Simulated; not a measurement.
**Notes on ZrBPt**

```
Pt Zr B
1.0
     6.14648    0.03941    0.00916
     0.02331    3.62815    0.05980
     0.01047    0.11555    7.05986
Pt Zr B
4 4 4
Cartesian
  0.9334 0.9197 0.4161
  2.3171 2.9130 3.9317
  4.1004 1.0320 3.0179
  5.3617 2.8969 6.7183
  0.2048 0.8969 4.8352
  2.8862 2.6582 1.2213
  3.3421 1.1675 5.8450
  6.0498 2.6257 2.4414
  1.7167 0.9541 2.5995
  1.4780 2.7843 6.1685
  4.8209 1.0127 0.9881
  4.7061 2.6292 4.4701
```

Method: PBEsol, no spin polarisation; PAW, plane waves to 420 eV, 3×5×3 (shifted by 0, 0.5, 0 steps) mesh, fermi-dirac occupations (width 0.0104 eV), atoms fixed.

(1) Is it stable against the elements?

(2) Where is the largest force?

(3) Is the cell too large or too small?

(4) Metal or insulator?

Origin: a known structure type with other elements, at an estimated volume, so it need not be a known compound. Caveats: the k mesh is coarse if the cell is a metal; atoms or cell far from equilibrium.

## Answers

(1) -0.69 eV an atom against the elements' usual phases (free molecules for gases, crystals otherwise, with no correction for O₂ or N₂), so it is bound against them; other compounds may still compete. Relaxing would lower it.

(2) The largest is on Zr8: 2.92 eV/Å, components (0.83, 2.36, -1.50). It makes 126° with the line to a nearest neighbour, B12 at 2.43 Å.

(3) The pressure is 13.0 GPa (compression positive), so with the atoms held at these fractions the cell would first expand; the forces are large, so a full relaxation may end otherwise. The principal stresses 6.5, 14.0, 18.6 GPa differ, so its shape would change too.

(4) It is a metal, with about 6.9 states/eV a cell as the mean within 0.25 eV of the Fermi level, mostly Zr d (50 %), Pt d (23 %) and B p (20 %).

Time and hardware: the run behind this (12 atoms in its input) needed 70 s of wall time on one thread (processor not recorded). The program was a development build.
